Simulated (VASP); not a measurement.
Input and output of a VASP PBE single-point calculation on BaO (strained rocksalt)

INCAR

```
ISMEAR = -1
LWAVE = .FALSE.
GGA = PE
NSW = 0
ENCUT = 520
NELM = 120
LASPH = .TRUE.
SIGMA = 0.02
LREAL = .FALSE.
PREC = Accurate
NBANDS = 15
LCHARG = .FALSE.
IBRION = -1
ISIF = 2
EDIFF = 1E-7
```

KPOINTS

```
KPOINTS created by Atomic Simulation Environment
0
Gamma
8 8 8
0 0 0
```

KPOINTS_OPT

```
special points
7
Reciprocal
0.0000000000 0.0000000000 0.0000000000 1
0.5000000000 0.0000000000 0.5000000000 1
0.6250000000 0.2500000000 0.6250000000 1
0.3750000000 0.3750000000 0.7500000000 1
0.5000000000 0.5000000000 0.5000000000 1
0.5000000000 0.2500000000 0.7500000000 1
0.0000000000 0.5000000000 0.5000000000 1
```

POSCAR

```
Ba O
 1.0000000000000000
    -0.0345539921000000    2.7651081162000000    2.7651081162000000
     2.7651081162000000   -0.0345539921000000    2.7651081162000000
     2.7651081162000000    2.7651081162000000   -0.0345539921000000
 Ba  O
   1   1
Cartesian
  0.0000000000000000  0.0000000000000000  0.0000000000000000
  2.7478311201499994  2.7478311201499994  2.7478311201499994
```

VASP ran with the recommended PBE PAW datasets (16 valence electrons in the cell).

Command

```
mpirun -np 1 vasp_std
```

From OUTCAR

```
k-points           NKPTS =     65   k-points in BZ     NKDIM =     65   number of bands    NBANDS=     15

   NELECT =      16.0000    total number of electrons

   dimension x,y,z NGX =    30 NGY =   30 NGZ =   30
   dimension x,y,z NGXF=    60 NGYF=   60 NGZF=   60

  energy-cutoff  :      520.00
  volume of cell :       43.08
      direct lattice vectors                 reciprocal lattice vectors
    -0.034553992  2.765108116  2.765108116    -0.177470077  0.179715884  0.179715884
     2.765108116 -0.034553992  2.765108116     0.179715884 -0.177470077  0.179715884
     2.765108116  2.765108116 -0.034553992     0.179715884  0.179715884 -0.177470077

 k-points in reciprocal lattice and weights: KPOINTS created by Atomic Simulation Env
   0.00000000  0.00000000  0.00000000       0.002
   0.12500000  0.00000000  0.00000000       0.012
   0.25000000  0.00000000  0.00000000       0.012
   0.37500000  0.00000000  0.00000000       0.012
   0.50000000  0.00000000  0.00000000       0.006
   0.12500000  0.12500000  0.00000000       0.012
   0.25000000  0.12500000  0.00000000       0.023
   0.37500000  0.12500000 -0.00000000       0.023
   ...

 E-fermi :   2.2240

 k-point     1 :       0.0000    0.0000    0.0000
  band No.  band energies     occupation
      1     -24.1337      2.00000
      2     -13.1943      2.00000
      3      -8.6793      2.00000
      4      -8.6793      2.00000
      5      -8.6543      2.00000
      6       1.4702      2.00000
      7       1.4702      2.00000
      8       1.4876      2.00000
      9       5.2644      0.00000
     10       6.3946      0.00000
     11       6.3946      0.00000
     12       6.6227      0.00000
     13       8.7063      0.00000
     14       8.7063      0.00000
     15      11.7481      0.00000

 k-point     2 :       0.1250    0.0000    0.0000
  band No.  band energies     occupation
      1     -24.1002      2.00000
      2     -13.2963      2.00000
      3      -8.7081      2.00000
      4      -8.6941      2.00000
      5      -8.6763      2.00000
      6       1.1399      2.00000
      7       1.2724      2.00000
      8       1.2989      2.00000
      9       5.8817      0.00000
     10       6.3278      0.00000
     11       6.6701      0.00000
     12       6.8852      0.00000
     13       9.0926      0.00000
     14       9.0959      0.00000
     15      12.6631      0.00000

 k-point     3 :       0.2500    0.0000    0.0000
  band No.  band energies     occupation
      1     -24.0176      2.00000
      2     -13.5423      2.00000
      3      -8.7830      2.00000
      4      -8.7291      2.00000
      5      -8.7175      2.00000
      6       0.5215      2.00000
      7       0.8504      2.00000
      8       0.8995      2.00000
      9       6.2269      0.00000
     10       7.4138      0.00000
     11       7.4673      0.00000
     12       7.6541      0.00000
     13      10.0610      0.00000
     14      10.0615      0.00000
     15      14.6484      0.00000

 k-point     4 :       0.3750    0.0000    0.0000
  band No.  band energies     occupation
      1     -23.9323      2.00000
      2     -13.7885      2.00000
      3      -8.8532      2.00000
      4      -8.7630      2.00000
      5      -8.7551      2.00000
      6       0.0273      2.00000
      7       0.4850      2.00000
      8       0.5532      2.00000
      9       6.4924      0.00000
     10       8.3115      0.00000
     11       8.5606      0.00000
     12       9.1017      0.00000
     13      11.2700      0.00000
     14      11.2995      0.00000
     15      15.4566      0.00000

 k-point     5 :       0.5000    0.0000    0.0000
  band No.  band energies     occupation
      1     -23.8961      2.00000
      2     -13.8907      2.00000
      3      -8.8805      2.00000
      4      -8.7767      2.00000
      5      -8.7702      2.00000
      6      -0.1561      2.00000
      7       0.3461      2.00000
      8       0.4216      2.00000
      9       6.6755      0.00000
     10       8.7441      0.00000
     11       8.9965      0.00000
     12       9.8729      0.00000
     13      12.1350      0.00000
     14      12.1881      0.00000
     15      15.0482      0.00000

 k-point     6 :       0.1250    0.1250    0.0000
  band No.  band energies     occupation
      1     -24.0885      2.00000
      2     -13.3115      2.00000
      3      -8.7672      2.00000
      4      -8.7468      2.00000
      5      -8.6407      2.00000
      6       0.8131      2.00000
      7       1.4440      2.00000
      8       1.4555      2.00000
      9       5.8153      0.00000
     10       5.9545      0.00000
     11       7.0212      0.00000
     12       7.1650      0.00000
     13       8.9180      0.00000
     14       9.4761      0.00000
     15      12.9575      0.00000

 k-point     7 :       0.2500    0.1250    0.0000
  band No.  band energies     occupation
      1     -24.0224      2.00000
      2     -13.4702      2.00000
      3      -8.8552      2.00000
      4      -8.8201      2.00000
      5      -8.7173      2.00000
      6       0.4546      2.00000
      7       1.1803      2.00000
      8       1.2748      2.00000
      9       5.5769      0.00000
     10       6.8258      0.00000
     11       7.7350      0.00000
     12       7.9491      0.00000
     13       9.5177      0.00000
     14      10.2577      0.00000
     15      14.5926      0.00000

 k-point     8 :       0.3750    0.1250   -0.0000
  band No.  band energies     occupation
      1     -23.9383      2.00000
      2     -13.6822      2.00000
      3      -8.9296      2.00000
      4      -8.8645      2.00000
      5      -8.8497      2.00000
      6       0.2689      2.00000
      7       0.7146      2.00000
      8       0.9059      2.00000
      9       5.9017      0.00000
     10       7.7475      0.00000
     11       8.7424      0.00000
     12       8.9626      0.00000
     13      10.7743      0.00000
     14      11.1689      0.00000
     15      15.6986      0.00000

 k-point     9 :       0.5000    0.1250    0.0000
  band No.  band energies     occupation
      1     -23.8861      2.00000
      2     -13.8193      2.00000
      3      -9.0399      2.00000
      4      -8.8877      2.00000
      5      -8.8401      2.00000
      6       0.1359      2.00000
      7       0.5402      2.00000
      8       0.5987      2.00000
      9       6.5119      0.00000
     10       8.0074      0.00000
     11       9.1521      0.00000
     12       9.9553      0.00000
     13      11.9546      0.00000
     14      12.2566      0.00000
     15      14.6081      0.00000

 k-point    10 :      -0.3750    0.1250    0.0000
  band No.  band energies     occupation
      1     -23.8988      2.00000
      2     -13.7983      2.00000
      3      -9.0920      2.00000
      4      -8.8291      2.00000
      5      -8.7792      2.00000
      6       0.0701      2.00000
      7       0.4630      2.00000
      8       0.8063      2.00000
      9       6.6187      0.00000
     10       7.9756      0.00000
     11       8.6939      0.00000
     12       9.6191      0.00000
     13      11.6137      0.00000
     14      12.3385      0.00000
     15      14.4238      0.00000

 k-point    11 :      -0.2500    0.1250   -0.0000
  band No.  band energies     occupation
      1     -23.9681      2.00000
      2     -13.6354      2.00000
      3      -9.0201      2.00000
      4      -8.7484      2.00000
      5      -8.7070      2.00000
      6       0.2620      2.00000
      7       0.5897      2.00000
      8       1.1826      2.00000
      9       6.2222      0.00000
     10       7.5206      0.00000
     11       7.7553      0.00000
     12       8.5698      0.00000
     13      10.7693      0.00000
     14      10.7813      0.00000
     15      15.5549      0.00000

 k-point    12 :      -0.1250    0.1250    0.0000
  band No.  band energies     occupation
      1     -24.0512      2.00000
      2     -13.4290      2.00000
      3      -8.8556      2.00000
      4      -8.6949      2.00000
      5      -8.6650      2.00000
      6       0.6782      2.00000
      7       0.9186      2.00000
      8       1.4072      2.00000
      9       6.0826      0.00000
     10       6.5424      0.00000
     11       7.0267      0.00000
     12       7.6319      0.00000
     13       9.5114      0.00000
     14       9.8406      0.00000
     15      13.8924      0.00000

 k-point    13 :       0.2500    0.2500    0.0000
  band No.  band energies     occupation
      1     -23.9797      2.00000
      2     -13.4670      2.00000
      3      -8.9725      2.00000
      4      -8.9615      2.00000
      5      -8.9160      2.00000
      6       0.4787      2.00000
      7       1.4672      2.00000
      8       1.4762      2.00000
      9       4.7938      0.00000
     10       6.9439      0.00000
     11       8.5996      0.00000
     12       8.7063      0.00000
     13       9.4982      0.00000
     14      10.5627      0.00000
     15      15.6867      0.00000

 ...

  Total        0.5204547      0.5204547      0.5204547      0.1156170      0.1156170      0.1156170
  in kB       19.3580776     19.3580776     19.3580776      4.3003216      4.3003216      4.3003216
  external PRESSURE =      19.3580776 kB  Pullay stress =       0.0000000 kB

 POSITION                                       TOTAL-FORCE (eV/Angst)
 -----------------------------------------------------------------------------------
      0.00000      0.00000      0.00000         0.000000     -0.000000     -0.000000
      2.74783      2.74783      2.74783        -0.000000      0.000000      0.000000
 -----------------------------------------------------------------------------------
    total drift:                                0.000000      0.000000      0.000000

  FREE ENERGIE OF THE ION-ELECTRON SYSTEM (eV)
  ---------------------------------------------------
  free  energy   TOTEN  =       -11.7999422215 eV

  energy  without entropy=      -11.7999422215  energy(sigma->0) =      -11.79994222
```

| Property | Result |
| --- | --- |
| gap between bands v and c | 2.02 eV |
| least direct gap | 2.02 eV |
| pressure | 1.9 GPa |

Band v is the last that the valence electrons fill when counted band by band, and c is the next.

The run took about 50 s on one core of a shared host (Intel Xeon Platinum 8488C) and held 0.22 GiB at most.
